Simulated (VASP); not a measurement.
The system is CdAu.

```
Cd Au
1.0
     0.00000    2.55280    2.55280
     2.55280    0.00000    2.55280
     2.55280    2.55280    0.00000
Cd Au
1 1
Direct
  0.00000 0.00000 0.00000
  0.50000 0.50000 0.50000
```

The cell was built by a generator and needn't be a form met in nature.

Base run:

```yaml
Program: VASP 6.6.1
Functional: PBE
Potentials_or_basis: VASP PAW PBE potentials, release 64 (Cd, Au)
Cutoff: 520 eV
k_mesh: 6 × 6 × 6
Occupations: methfessel-paxton, width 0.0687 eV
Spin: no spin polarisation
```

Its results: band gap on the k mesh none (metal or under the smearing width); pressure 49.1 GPa.

Question: The run is repeated on the same cell with these changes: functional from PBE to LDA; potentials or basis from VASP PAW PBE potentials, release 64 (Cd, Au) to VASP PAW LDA potentials, release 64 (Cd, Au). What comes out?

Answer: Band gap on the k mesh none (metal or under the smearing width); pressure 35.8 GPa.

Caveats: the pressure on the cell as given is tens of GPa.

Not every run made on this cell is shown here.

Wall-clock times with 2 atoms in the input: LDA single point, 13 s; PBE single point, 26 s. They ran on one MPI rank of AMD EPYC 7R43 (Zen 3). Launch command: `mpirun -np 1 vasp_std > vasp.out`. This isn't a like-for-like benchmark. The hosts were shared with other jobs.
